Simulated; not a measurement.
Method: DFT PBE, scalar-relativistic, plane waves, PAW. All cells share a 420 eV cutoff and Γ-centred k meshes spaced at most about 0.3 Å⁻¹ (about 0.25 or finer for metals, 2π included). No spin polarisation.

Temperature and zero-point effects are left out.

Two relaxed structures of Tl2Cu2GeTe:

A.

```cif
data_structure
_symmetry_space_group_name_H-M 'P-3m1'
_symmetry_Int_Tables_number 164
_cell_length_a 4.3100
_cell_length_b 4.3100
_cell_length_c 9.8012
_cell_angle_alpha 90.000
_cell_angle_beta 90.000
_cell_angle_gamma 120.000
_cell_volume 157.68
loop_
_atom_site_label
_atom_site_type_symbol
_atom_site_symmetry_multiplicity
_atom_site_Wyckoff_symbol
_atom_site_fract_x
_atom_site_fract_y
_atom_site_fract_z
_atom_site_occupancy
Tl1 Tl 2 d 0.66667 0.33333 0.79996 1
Cu1 Cu 2 d 0.66667 0.33333 0.51685 1
Ge1 Ge 1 b 0.00000 0.00000 0.50000 1
Te1 Te 1 a 0.00000 0.00000 0.00000 1
```

B.

```cif
data_structure
_symmetry_space_group_name_H-M 'P-6m2'
_symmetry_Int_Tables_number 187
_cell_length_a 4.2742
_cell_length_b 4.2742
_cell_length_c 9.8106
_cell_angle_alpha 90.000
_cell_angle_beta 90.000
_cell_angle_gamma 120.000
_cell_volume 155.21
loop_
_atom_site_label
_atom_site_type_symbol
_atom_site_symmetry_multiplicity
_atom_site_Wyckoff_symbol
_atom_site_fract_x
_atom_site_fract_y
_atom_site_fract_z
_atom_site_occupancy
Tl1 Tl 2 g 0.00000 0.00000 0.78312 1
Cu1 Cu 1 f 0.66667 0.33333 0.50000 1
Cu2 Cu 1 c 0.33333 0.66667 0.00000 1
Ge1 Ge 1 e 0.66667 0.33333 0.00000 1
Te1 Te 1 d 0.33333 0.66667 0.50000 1
```

Question: Which would you expect to be lower, and how large is the difference?

Answer: A is lower, by 67 meV/atom. A has space group P-3m1 (No. 164), 26.3 Å³/atom and no gap on its mesh; B has space group P-6m2 (No. 187), 25.9 Å³/atom and no gap. Counting Ge or Te atoms around Cu and Tl (for each partner element, those within 1.25 times its shortest distance or 1.15 times the sum of covalent radii, where it is the nearest in units of that sum or under 1.3; the shortest distance is added where it exceeds 1.18 times the sum of covalent radii), A has Tl 3, Cu 3 and B has Tl 3 from 3.3 Å, Cu 3. In A, Tl has 1 Cu at 2.77 Å and 3 Te at 3.17 Å; around Cu lie 3 Ge at 2.49 Å, 3 Cu at 2.51 Å and 1 Tl at 2.77 Å; around Ge lie 6 Cu at 2.49 Å; Te has 6 Tl at 3.17 Å. In B, Tl is surrounded by 3 Cu at 3.26 Å, 3 Ge at 3.26 Å, 3 Cu at 3.72 Å and 3 Te at 3.72 Å; Cu on its first site has 3 Te at 2.47 Å, 6 Tl at 3.72 Å and 6 Cu at 4.27 Å; Ge is surrounded by 3 Cu at 2.47 Å and 6 Tl at 3.26 Å; Te has 3 Cu at 2.47 Å and 6 Tl at 3.72 Å; 1 more site not described. Both come from invented guesses.

These runs have no spin–orbit coupling, which can matter for Te and Tl. Cells relaxed within their symmetry can be saddle points.
